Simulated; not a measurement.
**What a trial cell of RuSe3 relaxes into**

The calculation used DFT PBE, scalar-relativistic, plane waves, PAW. Cutoff 420 eV, Γ-centred k mesh, Gaussian smearing, no spin polarisation in the final step.

RuSe3 was placed on the BiF3 (D0_3) structure type (Fm-3m, No. 225), with Ru in place of Bi, Se in place of F, at a guessed volume.

```xyz
4
Lattice="0.0000 3.7367 3.7367 3.7367 0.0000 3.7367 3.7367 3.7367 0.0000" Properties=species:S:1:pos:R:3 pbc="T T T"
Ru    0.0000    0.0000    0.0000
Se    3.7367    3.7367    3.7367
Se    1.8684    1.8684    1.8684
Se    5.6051    5.6051    5.6051
```

Cell and atoms relax at zero pressure; the relaxation can't lower the symmetry of the start. After a coarse first stage the cell is made exact in the group found at 0.06 Å.

Energies over the elements count from the elements' standard structures at the same level, with no empirical corrections.

Q: What does it relax into?

A: It keeps Fm-3m (No. 225). The result has the BiF3 (D0_3) structure. Conventional cell: a = 6.532 Å. Ru is coordinated by 8 Se at 2.83 Å and 6 Se at 3.27 Å; around Se on Wyckoff site b (1 atom of the primitive cell) lie 8 Se at 2.83 Å and 6 Ru at 3.27 Å; Se on Wyckoff site c (2 atoms of the primitive cell) has 4 Ru at 2.83 Å, 4 Se at 2.83 Å and 6 Se at 3.27 Å.

```
Ru Se
1.0
     0.00000    3.26611    3.26611
     3.26611    0.00000    3.26611
     3.26611    3.26611    0.00000
Ru Se
1 3
Direct
  0.00000 0.00000 0.00000
  0.50000 0.50000 0.50000
  0.25000 0.25000 0.25000
  0.75000 0.75000 0.75000
```

Q: What are its volume, energy, density and gap?

A: The volume per atom is 17.42 Å³, the density is 8.05 g/cm³ and the energy over the elements is 0.61 eV/atom. The gap on the 12×12×12 mesh is 0 eV (a metal).

The final run used a 12×12×12 mesh on its 4-atom cell and 0.10 eV smearing. For metals, differences of a few meV/atom aren't resolved. A structure relaxed within its symmetry needn't be a true minimum.

Cost: 3 runs of about 2 core-minutes in all, on Arm Neoverse V1 (shared hosts).